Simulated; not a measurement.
Structure: AlGaO3 on the sites of β-Ga2O3 (relaxed group Cm), at its r2SCAN minimum. Space group Cm (No. 8), monoclinic; conventional cell a = 12.056 Å, b = 2.972 Å, c = 5.710 Å, β = 103.8°, 9.94 Å³ an atom. Around Ga lie 6 O at 1.92–2.04 Å; around Al lie 6 O at 1.85–2.03 Å; around Ga lie 4 O at 1.82–1.86 Å; around Al lie 4 O at 1.77–1.81 Å; around O lie 2 Al at 1.78 Å and 1 Ga at 1.96 Å; around O lie 2 Ga at 1.82 Å and 1 Al at 1.85 Å; around O lie 3 Ga at 1.86–2.04 Å and 1 Al at 1.93 Å; around O lie 3 Al at 1.81–2.03 Å and 1 Ga at 2.03 Å (further sites aren't listed).

```cif
data_structure
_symmetry_space_group_name_H-M 'Cm'
_symmetry_Int_Tables_number 8
_cell_length_a 12.0563
_cell_length_b 2.9725
_cell_length_c 5.7103
_cell_angle_alpha 90.000
_cell_angle_beta 103.827
_cell_angle_gamma 90.000
_cell_volume 198.71
loop_
_atom_site_label
_atom_site_type_symbol
_atom_site_symmetry_multiplicity
_atom_site_Wyckoff_symbol
_atom_site_fract_x
_atom_site_fract_y
_atom_site_fract_z
_atom_site_occupancy
Ga1 Ga 2 a 0.84197 0.50000 0.68255 1
Al1 Al 2 a 0.65836 0.00000 0.31437 1
Ga2 Ga 2 a 0.91149 0.00000 0.20617 1
Al2 Al 2 a 0.59222 0.50000 0.79679 1
O1 O 2 a 0.50931 0.00000 0.74763 1
O2 O 2 a 0.50080 0.00000 0.26083 1
O3 O 2 a 0.82245 0.00000 0.43028 1
O4 O 2 a 0.66961 0.50000 0.56189 1
O5 O 2 a 0.65955 0.50000 0.10853 1
O6 O 2 a 0.83424 0.00000 0.89096 1
```

3 runs of a plane-wave code on this cell differ in the functional (and in the settings that go with it). Levels are in eV from each run's valence top; v1 is the last filled band, c1 the first empty one.

Run A, mean stress -0.2 GPa (compression positive):
```
point     v2     v1    c1    c2
    Γ  -0.42  -0.16  5.10  8.76
    C  -0.69  -0.35  8.07  8.96
   Y₂  -0.49  -0.33  6.56  8.03
```

Run B, mean stress -0.3 GPa (compression positive):
```
point     v2     v1    c1    c2
    Γ  -0.42  -0.15  5.84  9.53
    C  -0.69  -0.35  8.83  9.73
   Y₂  -0.49  -0.33  7.32  8.79
```

Run C, mean stress 0.0 GPa (compression positive):
```
point     v2     v1    c1    c2
    Γ  -0.44  -0.16  3.97  7.58
    C  -0.68  -0.29  6.90  7.71
   Y₂  -0.48  -0.31  5.36  6.87
```

Question: Match the runs to r2SCAN, HSE06, PBE0.

Answer: A is HSE06, B is PBE0, C is r2SCAN. In order of the gap: r2SCAN 3.97, HSE06 5.10, PBE0 5.84 eV.

Spin-unpolarised throughout. Whether this structure exists isn't addressed.

Spin-orbit coupling is left out.

The program warns that its thresholds are loose for a hybrid's stress.

The meshes of the hybrids are coarse, so their gaps aren't converged to the digits shown.

Wall times with 10 atoms in the input: PBE band structure, 5.2 s; r2SCAN single point, 11 s; PBE relaxation, 23 s; r2SCAN relaxation, 36 s; PBE0 single point, 2.4 min; HSE06 single point, 2.4 min. They ran on 4 threads of AMD EPYC 9R45 (Zen 5). Launch command: `dft run input.yaml --threads 4 --pin off --max-ram 6451MiB --backend cpu --events-out ev --progress --plain --runs-dir out`. Each time covers all that its run computed. The hosts were shared, and the program was a development build.
